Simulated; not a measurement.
## 5 guesses for SiCl₅ and where they end

Theory: DFT PBE, scalar-relativistic, plane waves, PAW. Settings: cutoff 420 eV, Γ-centred meshes spaced at most about 0.3 Å⁻¹, and about 0.25 Å⁻¹ or finer for metals (2π included), Gaussian smearing. No spin polarisation in the final relaxations.

Each guess was relaxed in cell and atoms at zero pressure, within the symmetry of its start. These are static total energies at zero pressure. Coordination counts Cl atoms around Si (those within 1.25 times the shortest such distance or 1.15 times the sum of covalent radii, 1.27 where that leaves under three; the shortest distance is added where it exceeds 1.18 times the sum of covalent radii).

```
guess    made from  start group  V start (Å³/atom)  end group  V end (Å³/atom)  coordination at the end  gap on mesh (eV)  E over the lowest end (meV/atom)
    1  random cell         P31m               32.7      P-62m             33.8                     Si 3                 0                                 0
    2   HoCu5 type        F-43m               24.9      F-43m             21.9         Si 16 from 3.3 Å                 0                              1025
    3  random cell       P6/mmm               29.0     P6/mmm             31.8          Si 6 from 2.7 Å                 0                               841
    4   MgIn5 type        P-6m2               27.9          ?                ?                        ?                 ?                                 ?
    5  random cell        P-6m2               27.5      P-6m2             28.2                     Si 2                 0                               881
```

Guess 4 as it starts:

```cif
data_structure
_symmetry_space_group_name_H-M 'P-6m2'
_symmetry_Int_Tables_number 187
_cell_length_a 3.4043
_cell_length_b 3.4043
_cell_length_c 16.6914
_cell_angle_alpha 90.000
_cell_angle_beta 90.000
_cell_angle_gamma 120.000
_cell_volume 167.53
loop_
_atom_site_label
_atom_site_type_symbol
_atom_site_symmetry_multiplicity
_atom_site_Wyckoff_symbol
_atom_site_fract_x
_atom_site_fract_y
_atom_site_fract_z
_atom_site_occupancy
Si1 Si 1 f 0.66667 0.33333 0.50000 1
Cl1 Cl 2 g 0.00000 0.00000 0.65538 1
Cl2 Cl 2 i 0.66667 0.33333 0.82282 1
Cl3 Cl 1 a 0.00000 0.00000 0.00000 1
```

Q: Fill in the missing row: what does this guess relax into, and where does it rank?

A: It ends in space group P-6m2 (No. 187), with a = 3.652 Å, c = 13.767 Å, 26.5 Å³/atom and no gap. It lies 0.59 eV/atom over the lowest end, above guess 1 and below guess 3. Counting Cl atoms around Si, this end has Si 6 from 2.7 Å and the lowest (guess 1) has Si 3.

```xyz
6
Lattice="3.6522 0.0000 0.0000 -1.8261 3.1629 0.0000 0.0000 0.0000 13.7671" Properties=species:S:1:pos:R:3 pbc="T T T"
Si    1.8261    1.0543    6.8835
Cl    0.0000    0.0000    8.5087
Cl    1.8261    1.0543   11.8963
Cl    0.0000    0.0000    0.0000
Cl    1.8261    1.0543    1.8708
Cl    0.0000    0.0000    5.2584
```

Formation energies are uncorrected and refer to the elements' standard structures at the same level (Cl₂ as a molecule).

Q: Is the lowest end bound against the elements?

A: Yes: its formation energy is −0.36 eV/atom. It lies below the elements, which doesn't yet make it stable against other compounds or structures.

No dispersion correction is applied, so the spacing and binding between layers, chains or molecules are poorly described (P-62m, P-6m2 at 26.5 Å³/atom, P6/mmm, P-6m2 at 28.2 Å³/atom), and this can change margins and order among such cells. In P-62m, P-6m2 at 26.5 Å³/atom, P6/mmm, P-6m2 at 28.2 Å³/atom, F-43m an odd number of electrons in the primitive cell allows no gap without spin; a larger cell or a magnetic state could open one. A magnetic state wasn't ruled out in cells without spin, among them P-62m, P-6m2 at 26.5 Å³/atom, P6/mmm, P-6m2 at 28.2 Å³/atom, F-43m. Cells relaxed within their symmetry can be saddle points. A lower structure may well exist outside this small set. Some structure types and database cells were kept out of the candidates from the start, so a known form may be missing.

Run times: 5 of the runs behind this (PBE cell relaxation; inputs of 6 atoms) took 37 s to 2.9 min of wall time each (median 2.2 min), on one thread of Intel Xeon at 2.5 GHz (Skylake/Cascade Lake). Launch command: `dft run input.yaml --threads 1 --pin off --max-ram 2560MiB --backend cpu --events-out ev --progress --plain --runs-dir out`. The hosts were shared, and the program was a development build.
